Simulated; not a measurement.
**Which arrangement of a defect in corundum Al2O3 is lowest?**

Calculated with an electronic-structure code (density functional theory, PAW, plane waves); no spin–orbit coupling unless a column names it. Supercell Al49O72, charge 0, a = 9.548 Å, b = 9.548 Å, c = 13.014 Å, α = 90.00°, β = 90.00°, γ = 120.00°, the single k point (¼, ¼, ¼) without its symmetry partners. All starts hold the same atoms, so total energies compare directly. Each was relaxed with PBEsol in a fixed cell; other functionals are single points on PBEsol atoms.

Starts (places in fractions of the cell):
- start 1: Al started at a second open point at (0.502, 0.478, 0.507)
- start 2: Al started in the widest void at (0.496, 0.490, 0.500)

Problem. Which start is likely to end lowest, and by about how much?

Solution. All starts ended in one structure, by their energies and neighbours.

```
  start  PBEsol energy above the lowest (eV)  HSE06 energy above the lowest (eV)  moment (μB; PBEsol, HSE06)     nearest atoms at the end (Å)
start 1                                 0.00                                0.00                    1.0; 1.0  O 1.87, O 1.88, O 1.90, Al 2.21
start 2                                 0.00                                0.00                    1.0; 1.0  O 1.87, O 1.88, O 1.90, Al 2.21
```

Nearest atoms count from the first placed atom, else from the first vacant site. Each end is a point of small forces, not tested as a minimum, and a lower structure may exist that no start reached.

Timing: 4 timed runs behind this (inputs of 121 atoms) took 18 to 44 s of wall time each, on one NVIDIA GB200 GPU, with 8 threads of Arm Neoverse V2. Of these: PBEsol relaxation, 23 s; HSE06 single point (2 runs), 43 to 44 s each. The times give a sense of scale, and aren't a controlled comparison. The hosts were shared, so the times are rough. The program was a development build.
